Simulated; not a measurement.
**Calculated coordination and ¹⁷O quadrupole coupling for WO3 at a changed volume**

Cell: a refined structure from the COD, relaxed with PBE at fixed cell and then changed (volume scaled by 0.98, ions relaxed).

Space group P6/mmm (No. 191); a = 7.2490, c = 3.8728 Å, γ = 120.00°.

```csv
site,Wyckoff,site symmetry,x,y,z
W,3f,mmm,0.5000,0.0000,0.0000
O4,3g,mmm,0.5000,0.0000,0.5000
O7,6l,mm2,0.2104,0.4208,0.0000
```

One atom of each set is listed.

Level of theory: DFT, PBE, plane waves and PAW, scalar-relativistic, 420 eV cutoff, Γ-centred 5×5×8 k-points, Fermi–Dirac smearing 0.02 eV.

Q(¹⁷O) = -25.58 mb.

**Question.** Order the O environments from the weakest to the strongest quadrupole coupling.
A. O7: 2 W at 1.88 Å, angle 149°
B. O4: 2 W at 1.94 Å, angle 180°

**Answer.** A (1.09 MHz, η = 0.17), B (2.56 MHz, η = 0.09).

At O7 V_zz runs parallel to the line that joins its two neighbours (within 1°). At O4 V_zz points along the line of its two bonds (within 1°).

Without spin–orbit coupling the gradients at and beside W can be off by some per cent, at some sites by more. At this changed cell the PBE pressure is 7 GPa.

The run behind this (12 atoms in its input) took 9.4 s of wall time on 4 threads of Arm Neoverse V2, with a peak memory of 0.68 GiB. The command was `dft run input.yaml --threads 4 --pin off --max-ram 8192MiB --backend cpu --events-out ev --progress --plain --runs-dir out`. The host was shared, and the program was a development build.
